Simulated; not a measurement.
Computed with DFT PBE, scalar-relativistic, plane waves, PAW. Settings: cutoff 420 eV, Γ-centred meshes spaced at most about 0.3 Å⁻¹, and about 0.25 Å⁻¹ or finer for metals (2π included), Gaussian smearing. No spin polarisation.

These are static total energies at zero pressure.

Two relaxed structures of Hf4N:

A. Space group Cmce (No. 64), orthorhombic, a = 6.416 Å, b = 11.280 Å, c = 5.159 Å. Hf on a site of symmetry m has 1 N at 2.24 Å and 12 Hf at 3.16–3.32 Å; Hf on a site of symmetry 2 is surrounded by 2 N at 2.23 Å and 12 Hf at 3.10–3.32 Å; N is surrounded by 6 Hf at 2.23–2.24 Å.

B. Space group P2/m (No. 10), monoclinic, a = 5.149 Å, b = 3.221 Å, c = 5.626 Å, β = 90.2°. Hf on its first site is surrounded by 2 N at 2.23 Å and 12 Hf at 3.09–3.30 Å; Hf on its second site has 1 N at 2.28 Å and 12 Hf at 3.16–3.30 Å; N is surrounded by 6 Hf at 2.23–2.28 Å.

Problem. Which form is favoured at zero pressure, and by what margin per atom?

Solution. A is lower, by 9 meV/atom. A has space group Cmce (No. 64), 18.7 Å³/atom and no gap on its mesh; B has space group P2/m (No. 10), 18.7 Å³/atom and no gap. Both come from invented guesses.

The k mesh leaves some 4 meV/atom of noise in the energy of each metallic cell. These runs have no spin–orbit coupling, which can matter for Hf. Cells relaxed within their symmetry can be saddle points.
